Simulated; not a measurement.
Input

```yaml
crystal:
  lattice:
    - [-2.245591907, 2.245591907, 1.2260931812]
    - [2.245591907, -2.245591907, 1.2260931812]
    - [2.245591907, 2.245591907, -1.2260931812]
  atoms:
    - { symbol: Fe, position: [0.0, 0.0, 0.0], spin: 2.5 }
    - { symbol: Fe, position: [0.75, 0.25, 0.5], spin: -2.5 }
hamiltonian:
  xc: blyp
  pseudopotentials:
    kind: paw
    paw:
      Fe: "pseudopotentials/Fe.paw"
basis:
  ecutwfc: 420
  fft_grid_basis: typed
kpoints:
  mp_grid: { grid: [14, 14, 10], shift: [0, 0, 0] }
magnetization:
  spin_polarized: true
scf:
  occupations: { method: fermi_dirac, width: 0.05 }
relax:
  max_steps: 60
  f_tol: 0.01
  cell: {}
```

and its output:

```
Warning: crystal.symmetry: narrowed to the stabiliser of the k-point mesh — unitary ops 8 → 2; excluded 6 operations that carry a point of the 14×14×10 mesh (shift [0, 0, 0]) off the mesh (the run samples exactly the mesh kpoints.mp_grid names, as under crystal.symmetry.detect: false, and its converged state has the mesh's symmetry, not the crystal's; ε∞, the Born charges and the force constants of a linear response (`dielectric:` by the response, `phonons.method: dfpt`) are averaged over those of the crystal's operations that the state keeps within a tolerance, where `mesh_tensors`, `unaveraged_element` or `gamma_mean_max_change_ev_ang2` stands beside them; a row that `dielectric.field_direction` solves alone is averaged likewise, with nothing beside; a Γ-centred mesh of equal divisions is mapped onto itself by every operation and keeps the whole group, as does a half-shifted one under kpoints.further_shifts: images)
Engine: dft, x86_64-unknown-linux-gnu
Pseudopotentials: kind: paw
Pseudopotential: Fe, paw, valence charge 16, recommended cutoff 420 eV (normal) 
Functional definition: BLYP
  parameter beta = 0.0042
  parameter a = 0.04918
  parameter b = 0.132
  parameter c = 0.2533
  parameter d = 0.349
  exchange = b88_x(beta = beta)
  correlation = lyp_c(a = a, b = b, c = c, d = d)
Crystal: 2 atoms, lattice volume = 24.731 Å³
Basis set: ecut = 420 eV, 485 PW (Γ), exchange–correlation on 48×48×48 points (8 copies of the dense FFT grid, shifted against one another)
Bands: 23, of which v1, the nominal top of the filled ones, is band 16 counted from 1 (15 counted from 0)
Symmetry: 2 space group operations
k-points: 534 of 1960 (time reversal used)
Non-local potential: Fe, projectors of the file, l = 0: 3, l = 1: 2, l = 2: 3, l = 3: 1
PAW form: soft (Blöchl's): semilocal exchange-correlation on the pseudo side does not see the compensation charge
PAW frozen core: Fe, regenerated for the run's functional, and the local potential with it (the file was generated under x = pbe(κ = 0.804, μ = 0.2195149727645171), c = pbe(β = 0.06672455060314922))
PAW one-centre angular grid: Fe, 590 points (default); XC on 64 Gauss nodes
Initial density: superposition of atomic densities (chi_scale 0.1, normalization cell)
Starting moments: Σ|m| = 5 μB on 2 of 2 sites
Initial wavefunctions: pseudopotential atomic-orbital guess
Functional: x = b88, c = lyp
SCF iter   1: F=—  HF=-8974.101175 eV  |F-HF|=—  |Δ(HF+E_count)|=         —  Δρ=5.00e-2 (↑5.00e-2 ↓5.00e-2)  dr2=1.19e0  dr2_m=1.07e-1  M=-0.000 μB ∫|m|=4.613 μB  β_m=0.30  ethr=3.10e-3  ⟨swp⟩=4.9  Hψ=93241  notcnv=0  defer=16
Mixer restart at iter 1: flushing history
SCF iter   2: F=—  HF=-8973.905500 eV  |F-HF|=—  |Δ(HF+E_count)|=   1.96e-1  Δρ=2.20e-2 (↑2.20e-2 ↓2.20e-2)  dr2=1.16e-1  dr2_m=5.57e-2  M=0.000 μB ∫|m|=4.592 μB  β_m=0.39  ethr=3.10e-3  ⟨swp⟩=2.3  Hψ=39754  notcnv=0  defer=446
SCF iter   3: F=—  HF=-8974.627944 eV  |F-HF|=—  |Δ(HF+E_count)|=         —  Δρ=2.99e-2 (↑2.99e-2 ↓2.99e-2)  dr2=1.60e-2  dr2_m=1.92e-1  M=-0.000 μB ∫|m|=4.116 μB  β_m=0.39  ethr=3.61e-4  ⟨swp⟩=2.3  Hψ=31243  notcnv=0  defer=446
...
iter 1 solved again at ethr=5.12e-9 eV; its pass at ethr=3.10e-3 eV (dr2=1.64e-6 eV) is discarded
SCF iter   1: F=—  HF=-8975.846421 eV  |F-HF|=—  |Δ(HF+E_count)|=         —  Δρ=2.61e-4 (↑2.61e-4 ↓2.61e-4)  dr2=1.31e-6  dr2_m=3.82e-8  M=0.000 μB ∫|m|=3.858 μB  β_m=0.65  ethr=5.12e-9  ⟨swp⟩=3.0  Hψ=165359  notcnv=0
SCF iter   2: F=—  HF=-8975.846956 eV  |F-HF|=—  |Δ(HF+E_count)|=   5.35e-4  Δρ=9.14e-5 (↑9.14e-5 ↓9.14e-5)  dr2=1.75e-7  dr2_m=8.94e-9  M=0.000 μB ∫|m|=3.858 μB  β_m=0.64  ethr=4.10e-9  ⟨swp⟩=1.0  Hψ=24565  notcnv=0
SCF iter   3: F=—  HF=-8975.847031 eV  |F-HF|=—  |Δ(HF+E_count)|=   7.46e-5  Δρ=1.33e-5 (↑1.33e-5 ↓1.29e-5)  dr2=5.97e-8  dr2_m=1.07e-8  M=0.000 μB ∫|m|=3.858 μB  β_m=0.48  ethr=5.47e-10  ⟨swp⟩=2.0  Hψ=32412  notcnv=0
SCF iter   4: F=—  HF=-8975.847031 eV  |F-HF|=—  |Δ(HF+E_count)|=   1.29e-7  Δρ=7.25e-7 (↑6.93e-7 ↓7.25e-7)  dr2=1.29e-10  dr2_m=4.33e-11  M=0.000 μB ∫|m|=3.858 μB  β_m=0.74  ethr=1.87e-10  ⟨swp⟩=2.0  Hψ=32854  notcnv=0
SCF iter   5: F=—  HF=-8975.847032 eV  |F-HF|=—  |Δ(HF+E_count)|=   1.15e-6  Δρ=8.63e-7 (↑8.63e-7 ↓8.12e-7)  dr2=1.58e-10  dr2_m=9.24e-11  M=-0.000 μB ∫|m|=3.858 μB  β_m=0.74  ethr=1.00e-12  ⟨swp⟩=2.0  Hψ=42267  notcnv=0
Step cancelled. What follows is not a result of the run: it is the report of the last solve that finished, which converged after 7 SCF iterations.
Magnetization: -0.0000 μB (16.0000 up, 16.0000 down)
Absolute magnetization: 3.8578 μB (∫|ρ↑−ρ↓|, with the PAW one-centre terms)
Spin contamination: 1.5978 ħ² per cell (⟨S²⟩ above its minimum at these occupations)
Per-site moments (μB) at R_I (Å): [(1.8662761746511747, 1.0039187672540482), (-1.8662766795634411, 1.0039187672540482)]
Free energy (F): -8975.847027 eV
Harris-Foulkes:  -8975.847027 eV  (|F-HF|=1.23e-9)
Internal energy: -8975.821602 eV  (E = F + TS)
E sigma→0 (E₀):  -8975.834315 eV
Entropy (-TS):   -0.025425 eV (-12.712 meV/atom)
Fermi energy:    18.414893 eV
--- Per-component energies (eV) ---
  E_band       = -430.636485
  E_kinetic    = 702.462113
  E_local      = -4237.654369  (includes V_loc(G=0)·N_el)
  E_nonlocal   = 432.869820
  E_hartree    = 1782.597838
  E_xc         = -232.073372
  E_vxc        = -298.156241  (∫ρ·V_xc dr)
  E_paw        = -2751.991423  (= ΣΔE_a)
  E_vpaw       = -595.352574  (= ΣTr[D̂ρ^β])
  E_aug_tail   = 0.001754  (compensation charges beyond the density's cutoff)
  E_ewald      = -4672.053861
  E_core_change = 0.019898  (= ΣΔE_core)
  E_smearing   = -0.025425  (= −TS)
  E_closure    = 0.000000  (closes the sum)
  Σ components = -8975.847027   (vs F -8975.847027, Δ=0.00e0)
--- Forces (eV/Å), atoms counted from 1 ---
  atom   1  Fe    -0.00026095     0.00026095    -0.00000000
  atom   2  Fe     0.00026115    -0.00026115     0.00000000
  max |Σ_I F_I| component: 1.94e-7 eV/Å
--- Stress (GPa, compression-positive) ---
       -0.129461      -0.006137      -0.001877
       -0.006137      -0.129461      -0.001877
       -0.001849      -0.001849      -0.138762
  P = ⅓ Tr σ = -0.1326 GPa (-1.326 kbar)
--- Band table (eV; the first three rows and the last of 1068) ---
  k-point 0 ↑: bands = ["-69.4629", "-67.3112", "-35.6967", "-35.4068", "-35.3406", "-33.5958", "-33.3024", "-33.2196", "10.1500", "13.9674", "15.7188", "16.5485", "16.9388", "16.9558", "17.3131", "17.3506", "18.3168", "19.1517", "19.4991", "19.7393", "25.0797", "37.8250", "41.2517"]
  k-point 1 ↑: bands = ["-69.4590", "-67.3071", "-35.6917", "-35.4236", "-35.3550", "-33.5939", "-33.3323", "-33.2237", "10.4683", "14.1898", "15.6905", "16.4989", "16.6594", "16.9737", "17.3511", "17.4272", "17.8731", "19.1838", "19.6025", "20.5721", "25.1075", "35.5386", "40.8452"]
  k-point 2 ↑: bands = ["-69.4488", "-67.2965", "-35.6785", "-35.4847", "-35.3751", "-33.5888", "-33.4125", "-33.2322", "11.3758", "14.7311", "15.5980", "15.9391", "16.3915", "17.1530", "17.3755", "17.4546", "17.7523", "19.3516", "19.5935", "22.2729", "25.2311", "31.7439", "38.1373"]
  k-point 533 ↓: bands = ["-69.4219", "-67.2684", "-35.6777", "-35.6501", "-35.3980", "-33.6151", "-33.5689", "-33.2514", "13.8674", "14.0651", "15.1948", "15.9637", "17.1467", "17.9314", "19.0198", "19.0333", "19.1485", "19.4164", "19.6405", "20.2134", "25.9595", "26.2208", "35.6645"]
End of that report.
Error: SIGTERM received: cancelled by the caller after 5 completed SCF iterations
```

The run was cut off at its time limit.

Cost: the BLYP relaxation behind this (2 atoms in its input) was stopped at its time limit after 27 min of wall time on 2 threads of Intel Xeon Platinum 8488C (Sapphire Rapids), with a peak memory of 0.92 GiB. Command: `dft run input.yaml --threads 2 --pin off --max-ram 5120MiB --backend cpu --events-out ev --progress --plain --runs-dir out`. The host was shared, and the program was a development build.
